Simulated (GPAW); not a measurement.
# TiSi2: relaxation of cell and atoms with PBE+D3M(BJ)

TiSi2:

```
Ti Si
1.0
     4.37464    0.00000    0.00000
    -2.18732    3.78855    0.00000
     0.00000    0.00000    2.56101
Ti Si
1 2
Direct
  0.00000 0.00000 0.00000
  0.33333 0.66667 0.50000
  0.66667 0.33333 0.50000
```

The cell was built by a generator and needn't be a form met in nature.

| Property | Result |
| --- | --- |
| Program | GPAW 26.7.0 |
| Task | relaxation of cell and atoms |
| Functional | PBE |
| Dispersion | D3M(BJ) |
| Potentials or basis | GPAW PAW data sets (gpaw-data 1.2.1) |
| Cutoff | 600 eV |
| Basis | pw |
| k mesh | 6 × 6 × 9 |
| Occupations | fermi-dirac, width 0.05 eV |
| Spin | no spin polarisation |
| Maxiter | 150 |
| Optimizer | BFGS |
| Fmax | 0.02 eV/Å |
| Max steps | 60 |
| Convergence | density=1e-05 forces=0.0001 |

* Relaxed volume: 12.63 Å³/atom
* Relaxed cell: a = 4.187 Å, b = 4.187 Å, c = 2.496 Å, α = 90.00°, β = 90.00°, γ = 120.00°
* Space group after relaxing (to 0.05 Å): P6/mmm (No. 191)
* Energy gained by relaxing: 80.4 meV/atom
* Ionic steps: 8
* Pressure after relaxing: 0.0 GPa
* Band gap on the k mesh: none (metal or under the smearing width)
* Dispersion energy per atom: -1.553 eV

Step by step:
| step | energy change (eV) | largest force (eV/Å) | pressure (GPa) | volume (Å³) |
| --- | --- | --- | --- | --- |
| 1 | 0.0000 | 0.0000 | -15.47 | 42.45 |
| 2 | -0.0725 | 0.0000 | -13.38 | 41.62 |
| 3 | -0.2314 | 0.0000 | 3.31 | 37.26 |
| 4 | -0.2397 | 0.0000 | -0.28 | 37.98 |
| 5 | -0.2400 | 0.0000 | 0.03 | 37.91 |
| 6 | -0.2408 | 0.0000 | 0.38 | 37.83 |
| 7 | -0.2409 | 0.0000 | 0.19 | 37.86 |
| 8 | -0.2411 | 0.0000 | 0.02 | 37.89 |

Final structure:
```
CELL_PARAMETERS angstrom
4.18709 0.00000 0.00000
-2.09355 3.62613 0.00000
0.00000 0.00000 2.49587
ATOMIC_POSITIONS crystal
Ti 0.00000 0.00000 0.00000
Si 0.33333 0.66667 0.50000
Si 0.66667 0.33333 0.50000
```

Levels at points of the mesh, in eV from the Fermi level:
```csv
k point,band 6,band 7,band 8,band 9,band 10,band 11,band 12,band 13,band 14,band 15
"(0.00, 0.00, 0.00)",-5.84,-5.84,-4.82,-1.85,-0.98,-0.98,3.09,3.09,3.84,3.84
"(0.50, 0.50, 0.00)",-10.89,-5.77,-4.36,-0.88,-0.74,2.66,3.00,3.00,4.07,5.77
```

It took 2.1 min on 1 thread of Intel(R) Xeon(R) Platinum 8488C (Sapphire Rapids), on a shared host, peak memory 0.26 GiB.

Caveat: the real-space grid changes only in steps as the cell moves; pairwise dispersion overbinds metals, which lowers pressure and volume.
